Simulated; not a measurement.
The guess for HfNb3O3 was proposed by analogy with related compounds (P4/mmm, No. 123). Its size is a guess.

```cif
data_structure
_symmetry_space_group_name_H-M 'P 1'
_symmetry_Int_Tables_number 1
_cell_length_a 4.5500
_cell_length_b 4.5500
_cell_length_c 4.4000
_cell_angle_alpha 90.000
_cell_angle_beta 90.000
_cell_angle_gamma 90.000
_cell_volume 91.09
loop_
_atom_site_label
_atom_site_type_symbol
_atom_site_fract_x
_atom_site_fract_y
_atom_site_fract_z
_atom_site_occupancy
Hf1 Hf 0.00000 0.00000 0.00000 1
Nb1 Nb 0.50000 0.00000 0.50000 1
Nb2 Nb 0.50000 0.50000 0.00000 1
Nb3 Nb 0.00000 0.50000 0.50000 1
O1 O 0.50000 0.00000 0.00000 1
O2 O 0.50000 0.50000 0.50000 1
O3 O 0.00000 0.50000 0.00000 1
```

Computed with DFT PBE, scalar-relativistic, plane waves, PAW. Cutoff 420 eV, Gaussian smearing, Γ-centred meshes. Cell and atoms relax first on a coarse mesh, the cell is then made exact in the group found at 0.06 to 0.08 Å, and last on a converged mesh; the steps can't lower the symmetry of their start. No spin polarisation.

A guess keeps its type if space group and coordination stay and the shape of the cell changes little (axis ratios within about 15 %, angles within 6°); the volume may change.

Question: Does it keep its structure type, or change into something else?

Answer: It keeps its type. The symmetry stays P4/mmm (No. 123). The volume per atom shrinks by 3.8 %, from 13.0 to 12.5 Å³. The shortest distance goes from 2.20 Å (Nb–O) to 2.22 Å (Hf–O and Nb–O). The ratio c/a of the conventional cell changes by a factor of 1.03. Counting neighbours within 15 % of an atom's shortest distance, the start has Hf 4, Nb 4/6, O 6 and the end Hf 4, Nb 4/6, O 6.

The zero of energy is the elements' standard structures at the same level (O₂ as a molecule); no fitted shifts are applied.

Question: At what energy does it end?

Answer: −1.42 eV/atom.

The last run used an 8×8×8 mesh for its 7-atom cell and Gaussian smearing of 0.10 eV. Spin–orbit coupling, which can matter for Hf, is left out. An odd number of electrons in the primitive cell allows no gap without spin; a larger cell or a magnetic state could open one. Symmetry constrained the relaxation, so the result can be a saddle point. Another cell of the same search, in Cm, lies 90 meV/atom lower, so this cell isn't the stable form at this level.

In counts of neighbours, a slash parts the counts of unlike sites.

Wall-clock times with 7 atoms in the input, where recorded: PBE single point, 17 s; PBE cell relaxation (3 runs), 30 s to 8.2 min each. They ran on one thread of Intel Xeon at 2.7 GHz. Launch command: `dft run input.yaml --threads 1 --pin off --max-ram 2560MiB --backend cpu --events-out ev --progress --plain --runs-dir out`. Each time covers all that its run computed. The hosts were shared, and the program was a development build.
